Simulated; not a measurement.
## What a trial cell of Zn4Te3O relaxes into

Level of theory: DFT PBE, scalar-relativistic, plane waves, PAW. Cutoff 420 eV, Gaussian smearing, Γ-centred meshes. Cell and atoms relax first on a coarse mesh, the cell is then made exact in the group found at 0.06 to 0.08 Å, and last on a converged mesh; the steps can't lower the symmetry of their start. No spin polarisation.

The guess for Zn4Te3O was made by a generator: species swapped into a database cell of Cd4TeSe3 (Pmm2, No. 25), with Zn on the Cd sites, O on the Te sites and Te on the Se sites. Its size is a rough estimate.

```cif
data_structure
_symmetry_space_group_name_H-M 'P 1'
_symmetry_Int_Tables_number 1
_cell_length_a 4.1420
_cell_length_b 8.3051
_cell_length_c 5.8090
_cell_angle_alpha 90.000
_cell_angle_beta 90.000
_cell_angle_gamma 90.000
_cell_volume 199.83
loop_
_atom_site_label
_atom_site_type_symbol
_atom_site_fract_x
_atom_site_fract_y
_atom_site_fract_z
_atom_site_occupancy
Zn1 Zn 0.00000 0.23831 0.00823 1
Zn2 Zn 0.50000 0.00000 0.50446 1
Zn3 Zn 0.00000 0.76168 0.00823 1
Zn4 Zn 0.50000 0.50000 0.47792 1
Te1 Te 0.50000 0.24318 0.25009 1
Te2 Te 0.00000 0.00000 0.74809 1
Te3 Te 0.50000 0.75682 0.25009 1
O1 O 0.00000 0.50000 0.75290 1
```

Energies over the elements count from the elements' standard structures at the same level (O₂ as a molecule), with no fitted energy shifts.

Question: Which structure results?

Answer: The symmetry stays Pmm2 (No. 25). The volume per atom shrinks by 2.8 %, from 25.0 to 24.3 Å³. The shortest distance goes from 2.49 Å (Zn–Te) to 2.00 Å (Zn–O). Conventional cell: a = 4.155 Å, b = 8.415 Å, c = 5.554 Å. Zn on a site of symmetry m has 1 O at 2.00 Å and 3 Te at 2.65–2.79 Å; around Zn on a site of symmetry mm2 lie 4 Te at 2.61–2.62 Å; around Zn on a second site of symmetry mm2 lie 2 O at 2.29 Å and 2 Te at 2.66 Å; around Te on a site of symmetry m lie 4 Zn at 2.61–2.66 Å; O is surrounded by 2 Zn at 2.00 Å and 2 Zn at 2.29 Å; 1 more site not described.

```
Zn Te O
1.0
     4.15510    0.00000    0.00000
     0.00000    8.41505    0.00000
     0.00000    0.00000    5.55397
Zn Te O
4 3 1
Direct
  0.00000 0.30436 0.95951
  0.50000 0.00000 0.47599
  0.00000 0.69564 0.95951
  0.50000 0.50000 0.58349
  0.50000 0.27245 0.25176
  0.00000 0.00000 0.76206
  0.50000 0.72755 0.25176
  0.00000 0.50000 0.75592
```

Question: Give its energy and gap.

Answer: The energy over the elements is −0.55 eV/atom. The gap on the 8×4×6 mesh of the 8-atom cell is 0 eV (the bands overlap slightly).

The last run used Gaussian smearing of 0.10 eV. These runs have no spin–orbit coupling, which can matter for Te. The zero gap may come from the functional, which often closes small gaps. The reference form of Te is held partly by dispersion forces, which this level lacks. A later test with randomly moved atoms led to a structure 42 meV/atom lower, so this end is a saddle point or a shallow minimum. Another cell of the same search, in Pm, lies 42 meV/atom lower, so this cell isn't the stable form at this level.

Run times: 3 of the runs behind this (PBE cell relaxation; inputs of 8 atoms) took 46 s to 4.6 min of wall time each, on one thread of Intel Xeon 6975P-C (Granite Rapids). Launch command: `dft run input.yaml --threads 1 --pin off --max-ram 2560MiB --backend cpu --events-out ev --progress --plain --runs-dir out`. The hosts were shared, and the program was a development build.
